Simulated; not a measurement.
Computed with DFT PBE, scalar-relativistic, plane waves, PAW. Settings: cutoff 420 eV, Γ-centred meshes spaced at most about 0.3 Å⁻¹, and about 0.25 Å⁻¹ or finer for metals (2π included), Gaussian smearing. No spin polarisation.

The zero of energy is the elements' standard structures at the same level (N₂ as a molecule); no fitted shifts are applied.

All energies are static (0 K, no zero-point motion). Larger cells and other orderings weren't all tried, so the list isn't exhaustive. The cell is a metal run without spin; a magnetic state may lie lower.

A search for Ca3Si2N gave 6 distinct relaxed structures. Coordination counts Ca or Si atoms around N (for each partner element, those within 1.25 times its shortest distance or 1.15 times the sum of covalent radii, where it is the nearest in units of that sum or under 1.3). Cells relaxed within their symmetry can be saddle points.

Problem. Which structure of Ca3Si2N came out lowest?

Solution. The one with space group P4mm (No. 99), reached from: random cell. It has a = 5.504 Å, c = 5.808 Å, 29.3 Å³/atom, no gap on the mesh. Around Ca on a site of symmetry 4mm lie 2 Si at 2.82–2.99 Å; Ca on a site of symmetry 2mm is surrounded by 2 Si at 2.77 Å and 2 N at 2.80 Å; around Si on its first site lies 1 N at 1.65 Å; N has 1 Si at 1.65 Å and 4 Ca at 2.80 Å; 1 more site not described. Its energy over the elements is −0.11 eV/atom. Whether it is stable depends on the other phases of the system, which aren't compared here. An observed structure of this formula, if there is one, may be missing.

```cif
data_structure
_symmetry_space_group_name_H-M 'P 1'
_symmetry_Int_Tables_number 1
_cell_length_a 5.5038
_cell_length_b 5.5038
_cell_length_c 5.8085
_cell_angle_alpha 90.000
_cell_angle_beta 90.000
_cell_angle_gamma 90.000
_cell_volume 175.95
loop_
_atom_site_label
_atom_site_type_symbol
_atom_site_fract_x
_atom_site_fract_y
_atom_site_fract_z
_atom_site_occupancy
Ca1 Ca 0.00000 0.00000 0.95646 1
Ca2 Ca 0.00000 0.50000 0.49072 1
Ca3 Ca 0.50000 0.00000 0.49072 1
Si1 Si 0.50000 0.50000 0.86466 1
Si2 Si 0.00000 0.00000 0.44234 1
N1 N 0.50000 0.50000 0.58027 1
```

Problem. How much higher is the Fmmm structure with 31.6 Å³/atom and coordination N 4 (reached from: random cell)?

Solution. 0.34 eV/atom. It has no gap on its mesh. It holds Si–Si chains (shortest 2.47 Å).

Problem. How much higher is the P-4m2 structure with 22.4 Å³/atom and coordination N 4 (reached from: Zr2CuSb3 type (P-4m2))?

Solution. 0.32 eV/atom. It has no gap on its mesh.

Some candidate types were left out of the draw beforehand, so a known form may be missing.
